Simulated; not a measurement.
Structures of Te$_{3}$Pb: which is lowest?

Plane-wave DFT with scalar-relativistic PAW potentials, cutoff 420 eV, Γ-centred meshes chosen by cell and gap, Gaussian smearing with energies taken to zero width. Every cell was relaxed (cell and atoms) in a run of its own, within the symmetry of its start. Functional: PBE.

Relaxed structures (starts from databases or built by putting these elements on another compound's sites):
A. P6/mmm, 4 atoms in the computed cell, a = 5.690 Å, c = 5.985 Å; sites (symmetry × multiplicity) Te -6m2 × 2 + 6/mmm × 1, Pb 6/mmm × 1; start: built
B. Pm-3m, 4 atoms in the computed cell, a = 5.987 Å; sites (symmetry × multiplicity) Te 4/mm.m × 3, Pb m-3m × 1; start: built

Q: Rank them by energy. Could pressure change the order?

A:
```tsv
structure	group	E − E(lowest) (meV/atom)	V (Å³/atom)	gap on mesh (eV)
A	P6/mmm	0.0	41.95	0.00
B	Pm-3m	258	53.65	0.00
```

A is lowest, 258 meV/atom under B. The lowest is also the densest of these, so pressure wouldn't bring one of the others in at first order. Other structures may lie lower than all of these, and vibrations aren't counted.

Spin-orbit coupling is left out, which matters for the bands of heavy elements. For Tl, Pb and Bi spin-orbit coupling shifts energies too.

Of two timed runs behind this (PBE cell relaxation; inputs of 4 atoms), the shorter needed 79 s of wall time and the longer 2.8 min, on one thread of Arm Neoverse V1. Launch command: `dft run input.yaml --threads 1 --pin off --max-ram 2560MiB --backend cpu --events-out ev --progress --plain --runs-dir out`. The hosts were shared, and the program was a development build.
